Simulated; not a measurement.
# The perfect zigzag graphene nanoribbon (N = 7, H edges), part 3 of 4

Aim: is the zigzag graphene nanoribbon (N = 7, H edges) a metal or a semiconductor?

DFT PBE, plane waves, PAW; relaxation of a wire's period (the session's first sound run).

So far, band gap (eV): step 3 (the wire at its relaxed period, PBE) 0.444; step 4 (LDA PBE, k-mesh 1×1×25) 0.249; step 5 (PBEsol PBE, k-mesh 1×1×25) 0.391; step 6 (r2SCAN PBE, cutoff 500 eV, k-mesh 1×1×25) 0.931.

### 7. Another level of theory, level HSE06, cutoff 420 eV

This step: DFT HSE06, plane waves, PAW; levels of a perfect wire at the PBE geometry.

The atoms stay at the PBE geometry and the functional changes. HSE06 mixes in a quarter of short-range exact exchange, which removes part of the self-interaction that closes gaps; it is dear, so the mesh is thinner and no path is run. Against the first PBE run of this kind, the mesh along the wire has 13 points against 33.

input.yaml reads:

```yaml
crystal:
  lattice:
    - [22.63, 0.0, 0.0]
    - [0.0, 7.0, 0.0]
    - [0.0, 0.0, 2.4641227495]
  atoms:
    - { symbol: H, position: [0.153249232, 0.5, 0.0] }
    - { symbol: C, position: [0.201509671, 0.5, 0.0], spin: 0.16 }
    - { symbol: C, position: [0.32660997, 0.5, 0.0] }
    - { symbol: C, position: [0.389823484, 0.5, 0.0] }
    - { symbol: C, position: [0.515695319, 0.5, 0.0] }
    - { symbol: C, position: [0.578808836, 0.5, 0.0] }
    - { symbol: C, position: [0.704630423, 0.5, 0.0], spin: -0.09 }
    - { symbol: C, position: [0.768370207, 0.5, 0.0], spin: 0.07 }
    - { symbol: C, position: [0.231629811, 0.5, 0.5], spin: -0.07 }
    - { symbol: C, position: [0.295369579, 0.5, 0.5], spin: 0.09 }
    - { symbol: C, position: [0.421191136, 0.5, 0.5] }
    - { symbol: C, position: [0.484304648, 0.5, 0.5] }
    - { symbol: C, position: [0.610176495, 0.5, 0.5] }
    - { symbol: C, position: [0.673390022, 0.5, 0.5] }
    - { symbol: C, position: [0.798490356, 0.5, 0.5], spin: -0.16 }
    - { symbol: H, position: [0.846750809, 0.5, 0.5] }
magnetization:
  spin_polarized: true
kpoints:
  mp_grid: { grid: [1, 1, 13] }
scf:
  occupations: { method: fermi_dirac, width: 0.05 }
hamiltonian:
  xc: hse06
```

Started as:

```console
dft run input.yaml --threads 8 --pin off --max-ram 16384MiB --backend cpu --events-out ev --progress --plain --runs-dir out
```

Numbers of over 12 decimals in the logs are rounded to 6 here.

The log of the run:

```text
exact exchange: scf.exx.singularity resolves to wigner_seitz, which cuts the screened interaction at the faces of the exchange supercell's Wigner-Seitz cell, so that each pair interacts once, at the shortest of its separations (the periodic images that this leaves out come, for a point-like exchange hole, to about 0.041 eV on a filled level). The cut falls within the interaction's reach, and what an exchange supercel [...]
[...]
--- Band table (eV; the first three rows and the last of 14) ---
  k-point 0 ↑: bands = [... 25 lower, -4.8705, -4.6422, -4.6054, -3.7802, 2.2495]
  k-point 1 ↑: bands = [... 25 lower, -5.0510, -4.7854, -4.7277, -3.6299, 2.2146]
  k-point 2 ↑: bands = [... 25 lower, -5.5044, -5.3414, -4.3041, -3.1815, 2.0473]
  k-point 6 ↓: bands = [... 25 lower, -3.2008, -2.9214, -2.8250, -1.4938, 0.3449]
  guard bands above this table: 16 of the run's 46 bands. The solve was not asked for them (output.publish_guard_bands: true or output.eigenvalues: true publishes all)
[key lines of the parts left out:]
Magnetization: 0.0000 μB (29.0000 up, 29.0000 down)
Free energy (F): -3544.539793 eV
Fermi energy:    -0.440588 eV
```

It took 7 min on 8 threads of Intel Xeon at 2.50GHz (Skylake/Cascade Lake), shared host; peak memory 4.7 GiB; 22 min of CPU time.

The cell carries a net spin moment of 0.00 μB and an absolute one of 1.53 μB, so the moments cancel.

### 8. Another level of theory, k-mesh 1×1×25

This step: DFT PBE, plane waves, PAW; bands of a perfect wire at the PBE geometry.

The same atoms without spin show what the magnetic order does to the bands. Against the first PBE run of this kind, the mesh along the wire has 25 points against 33.

input.yaml reads:

```yaml
crystal:
  lattice:
    - [22.63, 0.0, 0.0]
    - [0.0, 7.0, 0.0]
    - [0.0, 0.0, 2.4641227495]
  atoms:
    - { symbol: H, position: [0.153249232, 0.5, 0.0] }
    - { symbol: C, position: [0.201509671, 0.5, 0.0] }
    - { symbol: C, position: [0.32660997, 0.5, 0.0] }
    - { symbol: C, position: [0.389823484, 0.5, 0.0] }
    - { symbol: C, position: [0.515695319, 0.5, 0.0] }
    - { symbol: C, position: [0.578808836, 0.5, 0.0] }
    - { symbol: C, position: [0.704630423, 0.5, 0.0] }
    - { symbol: C, position: [0.768370207, 0.5, 0.0] }
    - { symbol: C, position: [0.231629811, 0.5, 0.5] }
    - { symbol: C, position: [0.295369579, 0.5, 0.5] }
    - { symbol: C, position: [0.421191136, 0.5, 0.5] }
    - { symbol: C, position: [0.484304648, 0.5, 0.5] }
    - { symbol: C, position: [0.610176495, 0.5, 0.5] }
    - { symbol: C, position: [0.673390022, 0.5, 0.5] }
    - { symbol: C, position: [0.798490356, 0.5, 0.5] }
    - { symbol: H, position: [0.846750809, 0.5, 0.5] }
kpoints:
  mp_grid: { grid: [1, 1, 25] }
  band_path: { path: ["Γ", Z], npoints: 50 }
scf:
  occupations: { method: fermi_dirac, width: 0.05 }
hamiltonian:
  xc: pbe
```

The log of the run:

```text
[...]
Crystal: 16 atoms, lattice volume = 390.342 Å³
Basis set: ecut = 420 eV, 7609 PW (Γ)
Bands: 45, of which v1, the nominal top of the filled ones, is band 29 counted from 1 (28 counted from 0)
Symmetry: 8 space group operations
[...]
k-points: 13 of 25
[...]
--- Band table (eV; the first three rows and the last of 13) ---
  k-point 0: bands = [... 25 lower, -4.1178, -3.6605, -3.6349, -3.1938, 1.7715, 2.4038, 2.6263, 2.7779, ... 12 higher]
  k-point 1: bands = [... 25 lower, -4.0846, -3.7717, -3.6785, -3.1598, 1.7640, 2.4397, 2.6636, 2.8153, ... 12 higher]
  k-point 2: bands = [... 25 lower, -4.0714, -3.9857, -3.8152, -3.0579, 1.7378, 2.5468, 2.7758, 2.8633, ... 12 higher]
  k-point 12: bands = [... 25 lower, -2.7286, -2.6797, -2.6484, -0.5175, -0.5135, 1.3937, 1.4781, 1.7276, ... 12 higher]
[key lines of the parts left out:]
SCF converged after 9 iterations
Free energy (F): -3544.449919 eV
Fermi energy:    -0.483213 eV
```

Wall time 24 s (8 threads); peak memory 1.2 GiB; 1.8 min of CPU time.

The electronic bands at the labelled points (eV, zero at the Fermi level):

```tsv
point	band 26	band 27	band 28	band 29	band 30	band 31	band 32	band 33
Γ	-3.63	-3.18	-3.15	-2.71	2.25	2.89	3.11	3.26
halfway	-4.37	-3.43	-2.39	-1.41	1.54	2.62	3.85	4.24
Z	-2.40	-2.26	-2.26	-0.04	-0.04	1.93	1.93	2.33
```

Bands cross the Fermi level, where there was a gap of 0.444 eV under PBE at the relaxed period.

### 9. At a strained period, period over the relaxed period 0.97, k-mesh 1×1×26

This step: DFT PBE, plane waves, PAW; relaxation at a fixed period.

The period is set to 0.97 times the relaxed one and the atoms relax within it: strain changes bond lengths and angles, which shifts the bands against each other. Against the first PBE run of this kind, the mesh along the wire has 26 points against 33.

The cell differs from the one that the last finished run ended in (c 2.464 → 2.390 Å).

input.yaml reads:

```yaml
crystal:
  lattice:
    - [22.63, 0.0, 0.0]
    - [0.0, 7.0, 0.0]
    - [0.0, 0.0, 2.390199067]
  atoms:
    - { symbol: H, position: [0.153249232, 0.5, 0.0] }
    - { symbol: C, position: [0.201509671, 0.5, 0.0], spin: 0.16 }
    - { symbol: C, position: [0.32660997, 0.5, 0.0] }
    - { symbol: C, position: [0.389823484, 0.5, 0.0] }
    - { symbol: C, position: [0.515695319, 0.5, 0.0] }
    - { symbol: C, position: [0.578808836, 0.5, 0.0] }
    - { symbol: C, position: [0.704630423, 0.5, 0.0], spin: -0.09 }
    - { symbol: C, position: [0.768370207, 0.5, 0.0], spin: 0.07 }
    - { symbol: C, position: [0.231629811, 0.5, 0.5], spin: -0.07 }
    - { symbol: C, position: [0.295369579, 0.5, 0.5], spin: 0.09 }
    - { symbol: C, position: [0.421191136, 0.5, 0.5] }
    - { symbol: C, position: [0.484304648, 0.5, 0.5] }
    - { symbol: C, position: [0.610176495, 0.5, 0.5] }
    - { symbol: C, position: [0.673390022, 0.5, 0.5] }
    - { symbol: C, position: [0.798490356, 0.5, 0.5], spin: -0.16 }
    - { symbol: H, position: [0.846750809, 0.5, 0.5] }
magnetization:
  spin_polarized: true
kpoints:
  mp_grid: { grid: [1, 1, 26] }
  band_path: { path: ["Γ", Z], npoints: 50 }
scf:
  occupations: { method: fermi_dirac, width: 0.05 }
hamiltonian:
  xc: pbe
relax:
  max_steps: 40
  f_tol: 0.02
output:
  stress: true
```

The log of the run:

```text
Warning: output.stress: scf.convergence.dr2_threshold = 1e-7 eV (the SCF's general default) is looser than the 1.6e-9 eV advised for a printed stress (1e-10 eV for each atom of the cell: 16). What an SCF threshold leaves in a stress goes as its square root, and in the free energy as the threshold itself, and one threshold admits the most on a small cell: [figures from the program's tests cut] Every solve of this run  [...]
[...]
Crystal: 16 atoms, lattice volume = 378.631 Å³
Basis set: ecut = 420 eV, 7323 PW (Γ), exchange–correlation on 320×96×32 points (8 copies of the dense FFT grid, shifted against one another)
Bands: 46, of which v1, the nominal top of the filled ones, is band 29 counted from 1 (28 counted from 0)
Symmetry: 4 space group operations
[...]
k-points: 14 of 26
[...]
Starting moments: Σ|m| = 0.64 μB on 6 of 16 sites
[...]
SCF iter   1: F=—  HF=-3554.448173 eV  |F-HF|=—  |Δ(HF+E_count)|=         —  Δρ=4.16e-2 (↑4.16e-2 ↓4.16e-2)  dr2=2.56e1  dr2_m=1.10e-2  M=-0.000 μB ∫|m|=0.398 μB  β_m=0.30  ethr=3.10e-3  ⟨swp⟩=6.9  Hψ=6445  notcnv=0  defer=122
[...]
SCF iter  18: F=-3544.078509 eV  HF=-3544.078509 eV  |F-HF|=1.51e-8  |Δ(HF+E_count)|=   5.73e-8  Δρ=1.47e-6 (↑1.23e-6 ↓1.47e-6)  dr2=2.13e-8  dr2_m=4.47e-9  M=0.000 μB ∫|m|=0.799 μB  ethr=6.61e-12  ⟨swp⟩=2.3  Hψ=2235  notcnv=0
SCF 1 converged in 18 iterations: F = -3544.078509 eV  dr2 = 2.13e-8
[...]
relax step   1: F+E_penalty+E_count = -3544.07850893 eV  Δ(F+E_penalty+E_count) = +0.000e0 eV  max|allowed force component| = 7.028e-1 eV/Å  Δτ_max = 0.0000 Å  (18 SCF iters, dr2 threshold 1.00e-5 eV, accepted)
[...]
SCF iter   7: F=-3544.103017 eV  HF=-3544.103017 eV  |F-HF|=4.97e-7  |Δ(HF+E_count)|=   2.40e-7  Δρ=5.80e-6 (↑4.44e-6 ↓5.80e-6)  dr2=6.67e-7  dr2_m=4.80e-8  M=0.000 μB ∫|m|=0.804 μB  ethr=6.28e-9  ⟨swp⟩=1.9  Hψ=3169  notcnv=0
SCF 2 converged in 7 iterations: F = -3544.103017 eV  dr2 = 6.67e-7
[...]
relax step   2: F+E_penalty+E_count = -3544.10301651 eV  Δ(F+E_penalty+E_count) = -2.451e-2 eV  max|allowed force component| = 3.256e-1 eV/Å  Δτ_max = 0.0313 Å  (7 SCF iters, dr2 threshold 3.09e-5 eV, accepted)
SCF iter   1: F=—  HF=-3544.109478 eV  |F-HF|=—  |Δ(HF+E_count)|=         —  Δρ=7.23e-4 (↑7.23e-4 ↓7.22e-4)  dr2=3.69e-3  dr2_m=5.04e-5  M=0.000 μB ∫|m|=0.810 μB  β_m=0.30  ethr=6.51e-5  ⟨swp⟩=3.9  Hψ=3274  notcnv=0  defer=258
[...]
SCF iter   9: F=-3544.108464 eV  HF=-3544.108464 eV  |F-HF|=5.81e-10  |Δ(HF+E_count)|=   5.33e-8  Δρ=1.82e-6 (↑1.82e-6 ↓1.54e-6)  dr2=9.72e-9  dr2_m=8.88e-9  M=-0.000 μB ∫|m|=0.816 μB  ethr=2.76e-11  ⟨swp⟩=1.0  Hψ=3581  notcnv=0
SCF 3 converged in 9 iterations: F = -3544.108464 eV  dr2 = 9.72e-9
[...]
relax step   3: F+E_penalty+E_count = -3544.10846378 eV  Δ(F+E_penalty+E_count) = -5.447e-3 eV  max|allowed force component| = 3.212e-2 eV/Å  Δτ_max = 0.0123 Å  (9 SCF iters, dr2 threshold 6.62e-6 eV, accepted)
SCF iter   1: F=—  HF=-3544.108601 eV  |F-HF|=—  |Δ(HF+E_count)|=         —  Δρ=1.19e-4 (↑1.19e-4 ↓1.19e-4)  dr2=1.27e-4  dr2_m=7.90e-7  M=-0.000 μB ∫|m|=0.815 μB  β_m=0.30  ethr=1.35e-6  ⟨swp⟩=3.7  Hψ=2945  notcnv=0  defer=258
[...]
SCF iter   9: F=-3544.108499 eV  HF=-3544.108499 eV  |F-HF|=5.64e-11  |Δ(HF+E_count)|=  4.41e-10  Δρ=1.38e-7 (↑1.28e-7 ↓1.38e-7)  dr2=2.79e-11  dr2_m=5.33e-11  M=0.000 μB ∫|m|=0.815 μB  ethr=1.27e-12  ⟨swp⟩=1.0  Hψ=3170  notcnv=0
SCF 4 converged in 9 iterations: F = -3544.108499 eV  dr2 = 2.79e-11
[...]
relax step   4: F+E_penalty+E_count = -3544.10849942 eV  Δ(F+E_penalty+E_count) = -3.564e-5 eV  max|allowed force component| = 5.930e-3 eV/Å  Δτ_max = 0.0019 Å  (9 SCF iters, accepted)
[...]
the search or the solves at the SCF's close may have found levels that the self-consistency loop had missed (the run counts none). By its estimate they hold under 1e-12 electrons; where the run keeps them, the occupations were computed again with them
the band table was solved once a step of the walk had ended and its energy, with any forces and stress, was formed, with the checks that follow a solve (9240 applications of the Hamiltonian). They found nothing against the state; the energy, forces and stress were not computed again (output.eigenvalues in the input reference)
[...]
SCF converged after 9 iterations
Magnetization: 0.0000 μB (29.0000 up, 29.0000 down)
Absolute magnetization: 0.8150 μB (∫|ρ↑−ρ↓|, with the PAW one-centre terms)
[...]
Per-site moments (μB) at R_I (Å): [(-0.00200493, 0.449884), (0.050982, 0.449884), (-0.010329, 0.575584), (0.010602, 0.576142), (-0.00663288, 0.576242), (0.00667976, 0.576143), (-0.026207, 0.575585), (0.020134, 0.570830), (-0.020134, 0.570829), (0.026207, 0.575584), (-0.00667982, 0.576142), (0.00663272, 0.576242), (-0.010603, 0.576143), (0.010329, 0.575585), (-0.050982, 0.449887), (0.00200498, 0.449887)]
Free energy (F): -3544.108499 eV
[...]
Internal energy: -3544.106645 eV  (E = F + TS)
E sigma→0 (E₀):  -3544.107572 eV
Entropy (-TS):   -0.001854 eV (-0.116 meV/atom)
Fermi energy:    -0.205535 eV
[...]
--- Forces (eV/Å), atoms counted from 1 ---
  atom   1  H     -0.00407262     0.00000000     0.00000000
  atom   2  C      0.00355673     0.00000000     0.00000000
  atom   3  C     -0.00057762     0.00000000     0.00000000
  atom   4  C     -0.00071030     0.00000000     0.00000000
  atom   5  C      0.00042457     0.00000000     0.00000000
  atom   6  C     -0.00006766     0.00000000     0.00000000
  atom   7  C      0.00076012     0.00000000     0.00000000
  atom   8  C     -0.00592995     0.00000000     0.00000000
  atom   9  C      0.00584761     0.00000000     0.00000000
  atom  10  C     -0.00065368     0.00000000     0.00000000
  atom  11  C      0.00010380     0.00000000     0.00000000
  atom  12  C     -0.00029786     0.00000000     0.00000000
  atom  13  C      0.00082117     0.00000000     0.00000000
  atom  14  C      0.00061129     0.00000000     0.00000000
  atom  15  C     -0.00359305     0.00000000     0.00000000
  atom  16  H      0.00377669     0.00000000     0.00000000
  max |Σ_I F_I| component: 7.82e-7 eV/Å
--- Stress (GPa, compression-positive) ---
       -0.017359       0.000000       0.000000
        0.000000       0.120600       0.000000
        0.000000       0.000000      10.674508
  P = ⅓ Tr σ = 3.5926 GPa (35.926 kbar)
--- Band table (eV; the first three rows and the last of 28) ---
  k-point 0 ↑: bands = [... 25 lower, -3.6563, -3.6238, -3.2813, -3.1556, 1.9213, 2.4339, 2.7118, 2.8499, ... 13 higher]
  k-point 1 ↑: bands = [... 25 lower, -3.7703, -3.6683, -3.2722, -3.2475, 1.9202, 2.4692, 2.7492, 2.8868, ... 13 higher]
  k-point 2 ↑: bands = [... 25 lower, -4.0668, -3.7901, -3.6018, -3.1467, 1.9136, 2.5744, 2.8614, 2.9972, ... 13 higher]
  k-point 13 ↓: bands = [... 25 lower, -2.5769, -2.4673, -2.4416, -0.6258, 0.0618, 1.7240, 1.7296, 2.1018, ... 13 higher]
--- Relaxed structure (4 steps of the walk, 4 accepted, 0 SCFs on fresh bases) ---
  F+E_penalty+E_count = -3544.10849942 eV   max|allowed force component| = 5.930e-3 eV/Å
  atoms:
    - { symbol: H, position: [0.151320, 0.5, 0.0] }
    - { symbol: C, position: [0.199514, 0.5, 0.0] }
    - { symbol: C, position: [0.325825, 0.5, 0.0] }
    - { symbol: C, position: [0.388996, 0.5, 0.0] }
    - { symbol: C, position: [0.515981, 0.5, 0.0] }
    - { symbol: C, position: [0.579060, 0.5, 0.0] }
    - { symbol: C, position: [0.706002, 0.5, 0.0] }
    - { symbol: C, position: [0.769658, 0.5, 0.0] }
    - { symbol: C, position: [0.230343, 0.5, 0.5] }
    - { symbol: C, position: [0.293998, 0.5, 0.5] }
    - { symbol: C, position: [0.420939, 0.5, 0.5] }
    - { symbol: C, position: [0.484018, 0.5, 0.5] }
    - { symbol: C, position: [0.611003, 0.5, 0.5] }
    - { symbol: C, position: [0.674175, 0.5, 0.5] }
    - { symbol: C, position: [0.800487, 0.5, 0.5] }
    - { symbol: H, position: [0.848681, 0.5, 0.5] }
```

The job ended after 2.3 min (8 threads; peak memory 1.6 GiB; 9.1 min of CPU time).

Step by step:

```tsv
step	energy less that of the first step (eV)	largest force component (eV/Å)
1	0.0000	0.7028
2	-0.0245	0.3256
3	-0.0300	0.0321
4	-0.0300	0.0059
```

The run keeps the 4 symmetry operations that it works with, so distortions that break them were not tested.

The atoms that moved most (Å):

```tsv
atom	dx	dy	dz	length
C15	0.045	0.000	0.000	0.045
C2	-0.045	0.000	0.000	0.045
H16	0.044	0.000	0.000	0.044
H1	-0.044	0.000	0.000	0.044
C10	-0.031	0.000	0.000	0.031
C7	0.031	0.000	0.000	0.031
C8	0.029	0.000	0.000	0.029
C9	-0.029	0.000	0.000	0.029
```

Final coordinates:

```xyz
16
Lattice="22.6300 0.0000 0.0000 0.0000 7.0000 0.0000 0.0000 0.0000 2.3902" Properties=species:S:1:pos:R:3
H     3.4244    3.5000    0.0000
C     4.5150    3.5000    0.0000
C     7.3734    3.5000    0.0000
C     8.8030    3.5000    0.0000
C    11.6767    3.5000    0.0000
C    13.1041    3.5000    0.0000
C    15.9768    3.5000    0.0000
C    17.4174    3.5000    0.0000
C     5.2127    3.5000    1.1951
C     6.6532    3.5000    1.1951
C     9.5259    3.5000    1.1951
C    10.9533    3.5000    1.1951
C    13.8270    3.5000    1.1951
C    15.2566    3.5000    1.1951
C    18.1150    3.5000    1.1951
H    19.2056    3.5000    1.1951
```

Numbers from this step:

| Quantity | Value |
| --- | --- |
| energy at zero smearing | -3544.1076 eV |
| absolute moment | 0.8150 μB |
| band gap | 0.421 eV |

The electronic bands at the labelled points (eV, zero at the Fermi level):

```tsv
point	up 28	up 29	up 30	up 31	down 28	down 29	down 30	down 31
Γ	-3.08	-2.95	2.13	2.64	-3.08	-2.95	2.13	2.64
halfway	-2.65	-1.68	1.61	2.69	-2.65	-1.68	1.61	2.69
Z	-2.24	-0.42	0.27	1.93	-2.24	-0.42	0.27	1.93
```

The gap is 0.421 eV, against 0.444 eV under PBE at the relaxed period, with an absolute moment of 0.82 μB a cell.

### 10. At a strained period, period over the relaxed period 1.06, k-mesh 1×1×23

The period is set to 1.06 times the relaxed one and the atoms relax within it: strain changes bond lengths and angles, which shifts the bands against each other. Against the first PBE run of this kind, the mesh along the wire has 23 points against 33.

The cell differs from the one that the last finished run ended in (c 2.390 → 2.612 Å).

Changes to input.yaml since step 9:

```diff
@@ -4,3 +4,3 @@
     - [0.0, 7.0, 0.0]
-    - [0.0, 0.0, 2.390199067]
+    - [0.0, 0.0, 2.6119701144]
   atoms:
@@ -25,3 +25,3 @@
 kpoints:
-  mp_grid: { grid: [1, 1, 26] }
+  mp_grid: { grid: [1, 1, 23] }
   band_path: { path: ["Γ", Z], npoints: 50 }
```

The log of the run:

```text
[...]
Crystal: 16 atoms, lattice volume = 413.762 Å³
Basis set: ecut = 420 eV, 8165 PW (Γ), exchange–correlation on 320×96×36 points (8 copies of the dense FFT grid, shifted against one another)
Bands: 46, of which v1, the nominal top of the filled ones, is band 29 counted from 1 (28 counted from 0)
[...]
- { symbol: C, position: [0.233804, 0.500000, 0.5] }
    - { symbol: C, position: [0.297542, 0.500000, 0.5] }
    - { symbol: C, position: [0.421688, 0.500000, 0.5] }
    - { symbol: C, position: [0.484692, 0.500000, 0.5] }
    - { symbol: C, position: [0.608900, 0.500000, 0.5] }
    - { symbol: C, position: [0.672021, 0.500000, 0.5] }
    - { symbol: C, position: [0.795235, 0.500000, 0.5] }
    - { symbol: H, position: [0.843561, 0.500000, 0.5] }
[key lines of the parts left out:]
SCF converged after 10 iterations
Magnetization: 0.0000 μB (29.0000 up, 29.0000 down)
Free energy (F): -3543.183852 eV
Fermi energy:    -0.815122 eV
P = ⅓ Tr σ = -5.5956 GPa (-55.956 kbar)
```

It took 2.4 min on 8 threads; peak memory 1.8 GiB; 10 min of CPU time.

Step by step:

```tsv
step	energy less that of the first step (eV)	largest force component (eV/Å)
1	0.0000	0.8601
2	-0.0514	0.2542
3	-0.0541	0.0498
4	-0.0542	0.0030
```

Forces are held to the 4 operations that the run works with; a distortion that breaks them can't arise in this run.

The atoms that moved most (Å):

```tsv
atom	dx	dy	dz	length
C15	-0.074	0.000	0.000	0.074
C2	0.074	0.000	0.000	0.074
H16	-0.072	0.000	0.000	0.072
H1	0.072	0.000	0.000	0.072
C9	0.049	0.000	0.000	0.049
C8	-0.049	0.000	0.000	0.049
C10	0.049	0.000	0.000	0.049
C7	-0.049	0.000	0.000	0.049
```

The relaxed structure:

```cif
data_structure
_symmetry_space_group_name_H-M 'P 1'
_symmetry_Int_Tables_number 1
_cell_length_a 22.6300
_cell_length_b 7.0000
_cell_length_c 2.6120
_cell_angle_alpha 90.000
_cell_angle_beta 90.000
_cell_angle_gamma 90.000
_cell_volume 413.76
loop_
_atom_site_label
_atom_site_type_symbol
_atom_site_fract_x
_atom_site_fract_y
_atom_site_fract_z
_atom_site_occupancy
H1 H 0.15644 0.50000 0.00000 1
C2 C 0.20477 0.50000 0.00000 1
C3 C 0.32798 0.50000 0.00000 1
C4 C 0.39110 0.50000 0.00000 1
C5 C 0.51531 0.50000 0.00000 1
C6 C 0.57831 0.50000 0.00000 1
C7 C 0.70246 0.50000 0.00000 1
C8 C 0.76620 0.50000 0.00000 1
C9 C 0.23380 0.50000 0.50000 1
C10 C 0.29754 0.50000 0.50000 1
C11 C 0.42169 0.50000 0.50000 1
C12 C 0.48469 0.50000 0.50000 1
C13 C 0.60890 0.50000 0.50000 1
C14 C 0.67202 0.50000 0.50000 1
C15 C 0.79523 0.50000 0.50000 1
H16 H 0.84356 0.50000 0.50000 1
```

This step gave:

* energy at zero smearing: -3543.1832 eV
* absolute moment: 1.107 μB
* band gap: 0.499 eV

The gap is 0.499 eV, against 0.444 eV under PBE at the relaxed period, with an absolute moment of 1.11 μB a cell.

(Part 3 of 4 ends here.)

[Logs are printed without paths, hosts, clocks, repeated set-up lines and the standing remarks that a program may print on its own settings, such as how far it seeks lower states.]

[Hosts, paths, dates, database ids (printed as entryN), source tags and the programs' standing remarks are cut or masked in the printed files.]
